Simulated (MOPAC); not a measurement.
# PM7 on CdSe: a test of settings

Aim: start from a run with usual settings and see what each changed setting does to the results.

Computed with MOPAC 23.2.5 (PM7, atoms fixed, no spin polarisation, unless a step's input says otherwise).

## 1. The system as given

Symmetry: P3m1, No. 156, trigonal system. The conventional cell has a = 4.413 Å, b = 4.413 Å, c = 24.600 Å, α = 90.00°, β = 90.00°, γ = 120.00°. Cd (site symmetry 3m) has 3 Se at 2.55 Å as nearest neighbours. Around Se (site symmetry 3m) lie 3 Cd at 2.55 Å.

Structure file:

```xyz
2
Lattice="4.4131 0.0000 0.0000 -2.2066 3.8219 0.0000 0.0000 0.0000 24.6000" Properties=species:S:1:pos:R:3 pbc="T T T"
Cd    0.0000    2.5479    8.1441
Se    2.2066    1.2740    8.2559
```

The cell holds a single layer (honeycomb monolayer) with vacuum along c; the form is built, and need not be the compound's stable one.

## 2. The reference run

The gap of PM6 and PM7 is a difference of Hartree-Fock-like orbital energies, with no screening; it often comes out too large, and it hangs on the parameters.

Input file run.mop:

```
PM7 1SCF GRADIENTS AUX(PRECISION=6) THREADS=1
crystal as a cluster of 3x3x1 conventional cells

Cd 0.000000 1 2.547907 1 8.144063 1
Se 2.206553 1 1.273954 1 8.255937 1
Cd -2.206553 1 6.369769 1 8.144063 1
Se 0.000000 1 5.095815 1 8.255937 1
Cd -4.413105 1 10.191630 1 8.144063 1
Se -2.206553 1 8.917676 1 8.255937 1
Cd 4.413105 1 2.547907 1 8.144063 1
Se 6.619658 1 1.273954 1 8.255937 1
Cd 2.206553 1 6.369769 1 8.144063 1
Se 4.413105 1 5.095815 1 8.255937 1
Cd 0.000000 1 10.191630 1 8.144063 1
Se 2.206553 1 8.917676 1 8.255937 1
Cd 8.826210 1 2.547907 1 8.144063 1
Se 11.032763 1 1.273954 1 8.255937 1
Cd 6.619658 1 6.369769 1 8.144063 1
Se 8.826210 1 5.095815 1 8.255937 1
Cd 4.413105 1 10.191630 1 8.144063 1
Se 6.619658 1 8.917676 1 8.255937 1
Tv 13.239315 1 -0.000000 1 0.000000 1
Tv -6.619658 1 11.465583 1 0.000000 1
```

On the command line:

```console
$ mopac run.mop
```

Output (excerpt; [...] marks lines left out):

```text
[...]
           Empirical Formula: Cd9 Se9  =    18 atoms
[...]
     SCF FIELD WAS ACHIEVED
[...]
                                                       MOPAC v23.2.5 Linux
          FINAL HEAT OF FORMATION =       -111.20066 KCAL/MOL =    -465.26358 KJ/MOL
          GRADIENT NORM           =        167.53659          =       39.48876 PER ATOM
          IONIZATION POTENTIAL    =          8.693552 EV
          HOMO LUMO ENERGIES (EV) =         -8.694 -4.451
          NO. OF FILLED LEVELS    =         36
          MOLECULAR WEIGHT        =       1722.3300         POINT GROUP:  C2v
          SCF CALCULATIONS        =          1
          WALL-CLOCK TIME         =      0.104 SECONDS
          COMPUTATION TIME        =      0.105 SECONDS
[...]
                             CARTESIAN COORDINATES
   1   Cd        0.000000000     2.547907000     8.144063000
   2   Se        2.206553000     1.273954000     8.255937000
   3   Cd       -2.206553000     6.369769000     8.144063000
   4   Se        0.000000000     5.095815000     8.255937000
   5   Cd       -4.413105000    10.191630000     8.144063000
   6   Se       -2.206553000     8.917676000     8.255937000
   7   Cd        4.413105000     2.547907000     8.144063000
   8   Se        6.619658000     1.273954000     8.255937000
   9   Cd        2.206553000     6.369769000     8.144063000
  10   Se        4.413105000     5.095815000     8.255937000
  11   Cd        0.000000000    10.191630000     8.144063000
  12   Se        2.206553000     8.917676000     8.255937000
  13   Cd        8.826210000     2.547907000     8.144063000
[...]
              NET ATOMIC CHARGES AND DIPOLE CONTRIBUTIONS
  ATOM NO.   TYPE          CHARGE      No. of ELECS.   s-Pop       p-Pop
    1         Cd           0.400599        1.5994     0.71257     0.88684
    2         Se          -0.400593        6.4006     1.84187     4.55873
    3         Cd           0.400602        1.5994     0.71256     0.88684
    4         Se          -0.400608        6.4006     1.84187     4.55874
    5         Cd           0.400594        1.5994     0.71257     0.88683
    6         Se          -0.400602        6.4006     1.84187     4.55874
    7         Cd           0.400599        1.5994     0.71256     0.88684
    8         Se          -0.400593        6.4006     1.84187     4.55873
    9         Cd           0.400604        1.5994     0.71256     0.88684
   10         Se          -0.400605        6.4006     1.84187     4.55874
   11         Cd           0.400599        1.5994     0.71257     0.88684
   12         Se          -0.400602        6.4006     1.84187     4.55873
[...]
 * JOB ENDED NORMALLY *
[...]
```

It took 0.15 s on 1 thread of Arm Neoverse V1, shared host; peak memory 0.014 GiB.

Gap 4.24 eV. The 18 atoms of the cluster fold only a few k-points onto the zone centre, so gap and energy may not be converged in the cluster's size.

## 3. Change: method = RM1

Edit run.mop of step 2 so:

```diff
@@ -1,2 +1,2 @@
-PM7 1SCF GRADIENTS AUX(PRECISION=6) THREADS=1
+RM1 1SCF GRADIENTS AUX(PRECISION=6) THREADS=1
 crystal as a cluster of 3x3x1 conventional cells
```

On the command line:

```console
$ mopac run.mop
```

Output:

```text
[... start of the log left out ...]
    10        Se          4.4131      5.0958      8.2559
    11        Cd          0.0000     10.1916      8.1441
    12        Se          2.2066      8.9177      8.2559
    13        Cd          8.8262      2.5479      8.1441
    14        Se         11.0328      1.2740      8.2559
    15        Cd          6.6197      6.3698      8.1441
    16        Se          8.8262      5.0958      8.2559
    17        Cd          4.4131     10.1916      8.1441
    18        Se          6.6197      8.9177      8.2559

 DATA ARE NOT AVAILABLE FOR ELEMENT NO. 34
 DATA ARE NOT AVAILABLE FOR ELEMENT NO. 48

          SOME ELEMENTS HAVE BEEN SPECIFIED FOR WHICH
          NO PARAMETERS ARE AVAILABLE.  CALCULATION STOPPED.

          Parameters for some elements are missing

           Empirical Formula: Cd9 Se9  =    18 atoms

 ******************************************************************************
 *                                                                            *
 *     Error and normal termination messages reported in this calculation     *
 *                                                                            *
 * Parameters for some elements are missing                                   *
 * JOB ENDED NORMALLY                                                         *
 *                                                                            *
 ******************************************************************************

 TOTAL JOB TIME:             0.00 SECONDS

 == MOPAC DONE ==
```

Wall time 0.04 s (1 thread of Arm Neoverse V1, shared host); peak memory 0.014 GiB.

The program refused the job: «Parameters for some elements are missing».

## 4. Change: method = AM1

Edit run.mop of step 3 so:

```diff
@@ -1,2 +1,2 @@
-RM1 1SCF GRADIENTS AUX(PRECISION=6) THREADS=1
+AM1 1SCF GRADIENTS AUX(PRECISION=6) THREADS=1
 crystal as a cluster of 3x3x1 conventional cells
```

On the command line:

```console
$ mopac run.mop
```

Output:

```text
[... start of the log left out ...]
    10        Se          4.4131      5.0958      8.2559
    11        Cd          0.0000     10.1916      8.1441
    12        Se          2.2066      8.9177      8.2559
    13        Cd          8.8262      2.5479      8.1441
    14        Se         11.0328      1.2740      8.2559
    15        Cd          6.6197      6.3698      8.1441
    16        Se          8.8262      5.0958      8.2559
    17        Cd          4.4131     10.1916      8.1441
    18        Se          6.6197      8.9177      8.2559

 Se: (AM1): J. J. P. STEWART, J. MOL. MOD., 10, 155-164 (2004)
 DATA ARE NOT AVAILABLE FOR ELEMENT NO. 48

          SOME ELEMENTS HAVE BEEN SPECIFIED FOR WHICH
          NO PARAMETERS ARE AVAILABLE.  CALCULATION STOPPED.

          Parameters for some elements are missing

           Empirical Formula: Cd9 Se9  =    18 atoms

 ******************************************************************************
 *                                                                            *
 *     Error and normal termination messages reported in this calculation     *
 *                                                                            *
 * Parameters for some elements are missing                                   *
 * JOB ENDED NORMALLY                                                         *
 *                                                                            *
 ******************************************************************************

 TOTAL JOB TIME:             0.00 SECONDS

 == MOPAC DONE ==
```

It took 0.04 s on 1 thread of Arm Neoverse V1, shared host; peak memory 0.014 GiB.

The program refused the job: «Parameters for some elements are missing».

## 5. Change: method = MNDOD

Edit run.mop of step 4 so:

```diff
@@ -1,2 +1,2 @@
-AM1 1SCF GRADIENTS AUX(PRECISION=6) THREADS=1
+MNDOD 1SCF GRADIENTS AUX(PRECISION=6) THREADS=1
 crystal as a cluster of 3x3x1 conventional cells
```

On the command line:

```console
$ mopac run.mop
```

Output:

```text
[... start of the log left out ...]
    10        Se          4.4131      5.0958      8.2559
    11        Cd          0.0000     10.1916      8.1441
    12        Se          2.2066      8.9177      8.2559
    13        Cd          8.8262      2.5479      8.1441
    14        Se         11.0328      1.2740      8.2559
    15        Cd          6.6197      6.3698      8.1441
    16        Se          8.8262      5.0958      8.2559
    17        Cd          4.4131     10.1916      8.1441
    18        Se          6.6197      8.9177      8.2559

 DATA ARE NOT AVAILABLE FOR ELEMENT NO. 34
 Cd: (MNDO/d): W.THIEL AND A.A.VOITYUK, J. PHYS. CHEM., 100, 616 (1996)

          SOME ELEMENTS HAVE BEEN SPECIFIED FOR WHICH
          NO PARAMETERS ARE AVAILABLE.  CALCULATION STOPPED.

          Parameters for some elements are missing

           Empirical Formula: Cd9 Se9  =    18 atoms

 ******************************************************************************
 *                                                                            *
 *     Error and normal termination messages reported in this calculation     *
 *                                                                            *
 * Parameters for some elements are missing                                   *
 * JOB ENDED NORMALLY                                                         *
 *                                                                            *
 ******************************************************************************

 TOTAL JOB TIME:             0.00 SECONDS

 == MOPAC DONE ==
```

Wall time 0.04 s (1 thread of Arm Neoverse V1, shared host); peak memory 0.014 GiB.

The program refused the job: «Parameters for some elements are missing».

## 6. Change: method = PM6-D3H4

Edit run.mop of step 5 so:

```diff
@@ -1,2 +1,2 @@
-MNDOD 1SCF GRADIENTS AUX(PRECISION=6) THREADS=1
+PM6-D3H4 1SCF GRADIENTS AUX(PRECISION=6) THREADS=1
 crystal as a cluster of 3x3x1 conventional cells
```

On the command line:

```console
$ mopac run.mop
```

Output (excerpt; [...] marks lines left out):

```text
[...]
           Empirical Formula: Cd9 Se9  =    18 atoms
[...]
     SCF FIELD WAS ACHIEVED
[...]
                                                       MOPAC v23.2.5 Linux
          FINAL HEAT OF FORMATION =       -250.28357 KCAL/MOL =   -1047.18647 KJ/MOL
          GRADIENT NORM           =        202.18886          =       47.65637 PER ATOM
          IONIZATION POTENTIAL    =          8.512808 EV
          HOMO LUMO ENERGIES (EV) =         -8.513 -6.471
          NO. OF FILLED LEVELS    =         36
          MOLECULAR WEIGHT        =       1722.3300         POINT GROUP:  C2v
          SCF CALCULATIONS        =          1
          WALL-CLOCK TIME         =      0.126 SECONDS
          COMPUTATION TIME        =      0.125 SECONDS
[...]
              NET ATOMIC CHARGES AND DIPOLE CONTRIBUTIONS
  ATOM NO.   TYPE          CHARGE      No. of ELECS.   s-Pop       p-Pop
    1         Cd           0.689292        1.3107     0.94735     0.36336
    2         Se          -0.689854        6.6899     1.98936     4.70049
    3         Cd           0.689068        1.3109     0.94773     0.36320
    4         Se          -0.688205        6.6882     1.98937     4.69883
    5         Cd           0.689709        1.3103     0.94704     0.36325
    6         Se          -0.689252        6.6893     1.98936     4.69989
    7         Cd           0.689220        1.3108     0.94731     0.36347
    8         Se          -0.689782        6.6898     1.98936     4.70042
    9         Cd           0.688937        1.3111     0.94790     0.36316
   10         Se          -0.688645        6.6886     1.98937     4.69928
   11         Cd           0.689275        1.3107     0.94743     0.36330
   12         Se          -0.688844        6.6888     1.98937     4.69948
[...]
 * JOB ENDED NORMALLY *
[...]
```

It took 0.17 s on 1 thread of Arm Neoverse V1, shared host; peak memory 0.017 GiB.

Totals of another method or basis aren't compared here.

## 7. Change: SCFCRT = 1e-2

Edit run.mop of step 6 so:

```diff
@@ -1,2 +1,2 @@
-PM6-D3H4 1SCF GRADIENTS AUX(PRECISION=6) THREADS=1
+PM7 1SCF SCFCRT=1.D-2 GRADIENTS AUX(PRECISION=6) THREADS=1
 crystal as a cluster of 3x3x1 conventional cells
```

On the command line:

```console
$ mopac run.mop
```

Output (excerpt; [...] marks lines left out):

```text
[...]
           Empirical Formula: Cd9 Se9  =    18 atoms
[...]
     SCF FIELD WAS ACHIEVED
[...]
                                                       MOPAC v23.2.5 Linux
          FINAL HEAT OF FORMATION =       -111.12672 KCAL/MOL =    -464.95418 KJ/MOL
          GRADIENT NORM           =        165.39777          =       38.98463 PER ATOM
          IONIZATION POTENTIAL    =          8.696467 EV
          HOMO LUMO ENERGIES (EV) =         -8.696 -4.453
          NO. OF FILLED LEVELS    =         36
          MOLECULAR WEIGHT        =       1722.3300         POINT GROUP:  C2v
          SCF CALCULATIONS        =          1
          WALL-CLOCK TIME         =      0.068 SECONDS
          COMPUTATION TIME        =      0.068 SECONDS
[...]
              NET ATOMIC CHARGES AND DIPOLE CONTRIBUTIONS
  ATOM NO.   TYPE          CHARGE      No. of ELECS.   s-Pop       p-Pop
    1         Cd           0.402205        1.5978     0.71035     0.88745
    2         Se          -0.402199        6.4022     1.84170     4.56049
    3         Cd           0.402208        1.5978     0.71035     0.88745
    4         Se          -0.402213        6.4022     1.84171     4.56051
    5         Cd           0.402199        1.5978     0.71036     0.88744
    6         Se          -0.402207        6.4022     1.84171     4.56050
    7         Cd           0.402205        1.5978     0.71035     0.88745
    8         Se          -0.402198        6.4022     1.84170     4.56049
    9         Cd           0.402209        1.5978     0.71034     0.88745
   10         Se          -0.402210        6.4022     1.84171     4.56050
   11         Cd           0.402205        1.5978     0.71035     0.88745
   12         Se          -0.402207        6.4022     1.84171     4.56050
[...]
 * JOB ENDED NORMALLY *
[...]
```

It took 0.11 s on 1 thread of Arm Neoverse V1, shared host; peak memory 0.014 GiB.

Against the reference run the gap moves by 0.00 eV and the energy by +0.2 meV/atom.

## 8. Change: cluster = 1x1x1

Input file run.mop:

```
PM7 1SCF GRADIENTS AUX(PRECISION=6) THREADS=1
crystal as a cluster of 1x1x1 conventional cells

Cd 0.000000 1 2.547907 1 8.144063 1
Se 2.206553 1 1.273954 1 8.255937 1
Tv 4.413105 1 -0.000000 1 0.000000 1
Tv -2.206553 1 3.821861 1 0.000000 1
```

On the command line:

```console
$ mopac run.mop
```

Output (excerpt; [...] marks lines left out):

```text
[...]
           Empirical Formula: Cd Se  =     2 atoms
[...]
     SCF FIELD WAS ACHIEVED
[...]
                                                       MOPAC v23.2.5 Linux
          FINAL HEAT OF FORMATION =        247.52267 KCAL/MOL =    1035.63486 KJ/MOL
          GRADIENT NORM           =        264.62258          =       187.11642 PER ATOM
          IONIZATION POTENTIAL    =         10.421679 EV
          HOMO LUMO ENERGIES (EV) =        -10.422 -4.708
          NO. OF FILLED LEVELS    =          4
          MOLECULAR WEIGHT        =        191.3700         POINT GROUP:  C*v
          SCF CALCULATIONS        =          1
          WALL-CLOCK TIME         =      0.021 SECONDS
          COMPUTATION TIME        =      0.020 SECONDS
[...]
                             CARTESIAN COORDINATES
   1   Cd        0.000000000     2.547907000     8.144063000
   2   Se        2.206553000     1.273954000     8.255937000
           Empirical Formula: Cd Se  =     2 atoms
[...]
              NET ATOMIC CHARGES AND DIPOLE CONTRIBUTIONS
  ATOM NO.   TYPE          CHARGE      No. of ELECS.   s-Pop       p-Pop
    1         Cd           0.893725        1.1063     0.08738     1.01890
    2         Se          -0.893725        6.8937     1.97790     4.91582
[...]
 * JOB ENDED NORMALLY *
[...]
```

Wall time 0.06 s (1 thread of Arm Neoverse V1, shared host); peak memory 0.014 GiB.

Against the reference run the gap moves by +1.47 eV and the energy by +5634.7 meV/atom. One cell at the zone centre alone can't describe the crystal. The state is unphysical (a heat of formation of +124 kcal/mol an atom), so these numbers say nothing of the crystal.

## 9. Change: cluster = 4x4x1

Input file run.mop:

```
PM7 1SCF GRADIENTS AUX(PRECISION=6) THREADS=1
crystal as a cluster of 4x4x1 conventional cells

Cd 0.000000 1 2.547907 1 8.144063 1
Se 2.206553 1 1.273954 1 8.255937 1
Cd -2.206553 1 6.369769 1 8.144063 1
Se 0.000000 1 5.095815 1 8.255937 1
Cd -4.413105 1 10.191630 1 8.144063 1
Se -2.206553 1 8.917676 1 8.255937 1
Cd -6.619658 1 14.013491 1 8.144063 1
Se -4.413105 1 12.739537 1 8.255937 1
Cd 4.413105 1 2.547907 1 8.144063 1
Se 6.619658 1 1.273954 1 8.255937 1
Cd 2.206553 1 6.369769 1 8.144063 1
Se 4.413105 1 5.095815 1 8.255937 1
Cd 0.000000 1 10.191630 1 8.144063 1
Se 2.206553 1 8.917676 1 8.255937 1
Cd -2.206553 1 14.013491 1 8.144063 1
Se 0.000000 1 12.739537 1 8.255937 1
Cd 8.826210 1 2.547907 1 8.144063 1
Se 11.032763 1 1.273954 1 8.255937 1
Cd 6.619658 1 6.369769 1 8.144063 1
Se 8.826210 1 5.095815 1 8.255937 1
Cd 4.413105 1 10.191630 1 8.144063 1
Se 6.619658 1 8.917676 1 8.255937 1
Cd 2.206553 1 14.013491 1 8.144063 1
Se 4.413105 1 12.739537 1 8.255937 1
Cd 13.239315 1 2.547907 1 8.144063 1
Se 15.445868 1 1.273954 1 8.255937 1
Cd 11.032763 1 6.369769 1 8.144063 1
Se 13.239315 1 5.095815 1 8.255937 1
Cd 8.826210 1 10.191630 1 8.144063 1
Se 11.032763 1 8.917676 1 8.255937 1
Cd 6.619658 1 14.013491 1 8.144063 1
Se 8.826210 1 12.739537 1 8.255937 1
Tv 17.652420 1 -0.000000 1 0.000000 1
Tv -8.826210 1 15.287444 1 0.000000 1
```

On the command line:

```console
$ mopac run.mop
```

Output (excerpt; [...] marks lines left out):

```text
[...]
           Empirical Formula: Cd16 Se16  =    32 atoms
[...]
     SCF FIELD WAS ACHIEVED
[...]
                                                       MOPAC v23.2.5 Linux
          FINAL HEAT OF FORMATION =       -252.04341 KCAL/MOL =   -1054.54963 KJ/MOL
          GRADIENT NORM           =        205.54817          =       36.33613 PER ATOM
          IONIZATION POTENTIAL    =          8.980944 EV
          HOMO LUMO ENERGIES (EV) =         -8.981 -4.585
          NO. OF FILLED LEVELS    =         64
          MOLECULAR WEIGHT        =       3061.9200         POINT GROUP:  C2v
          SCF CALCULATIONS        =          1
          WALL-CLOCK TIME         =      0.285 SECONDS
          COMPUTATION TIME        =      0.284 SECONDS
[...]
              NET ATOMIC CHARGES AND DIPOLE CONTRIBUTIONS
  ATOM NO.   TYPE          CHARGE      No. of ELECS.   s-Pop       p-Pop
    1         Cd           0.370014        1.6300     0.75195     0.87804
    2         Se          -0.370014        6.3700     1.84462     4.52540
    3         Cd           0.370014        1.6300     0.75195     0.87804
    4         Se          -0.370015        6.3700     1.84462     4.52540
    5         Cd           0.370014        1.6300     0.75195     0.87804
    6         Se          -0.370014        6.3700     1.84462     4.52540
    7         Cd           0.370014        1.6300     0.75195     0.87804
    8         Se          -0.370014        6.3700     1.84462     4.52540
    9         Cd           0.370014        1.6300     0.75195     0.87804
   10         Se          -0.370014        6.3700     1.84462     4.52540
   11         Cd           0.370014        1.6300     0.75195     0.87804
   12         Se          -0.370015        6.3700     1.84462     4.52540
[...]
 * JOB ENDED NORMALLY *
[...]
```

Wall time 0.33 s (1 thread of Arm Neoverse V1, shared host); peak memory 0.014 GiB.

Against the reference run the gap moves by +0.15 eV and the energy by -73.7 meV/atom. Another cluster folds other k-points onto the zone centre, and changes which images the real-space sums reach.

## 10. What moved

| change | ends | gap (eV) | energy (meV/atom) | pressure (GPa) | time |
| --- | --- | --- | --- | --- | --- |
| none | converged | 4.24 | 0 | – | 0.15 s |
| method = RM1 | refused | – | – | – | 0.04 s |
| method = AM1 | refused | – | – | – | 0.04 s |
| method = MNDOD | refused | – | – | – | 0.04 s |
| method = PM6-D3H4 | converged | -2.20 | – | – | 0.17 s |
| SCFCRT = 1e-2 | converged | 0.00 | +0.2 | – | 0.11 s |
| cluster = 1x1x1 | converged | +1.47 | +5634.7 | – | 0.06 s |
| cluster = 4x4x1 | converged | +0.15 | -73.7 | – | 0.33 s |

The first row holds values, the others changes from it. Keys are the program's: temperature in eV (tblite) or K (CP2K), cutoffs in Ry, CUTOFP in Å. Among the numerical settings, cluster = 1x1x1 moves the energy most (+5634.7 meV/atom). 3 of the 7 changes gave no result. The changed runs test settings; they are no properties of the crystal.
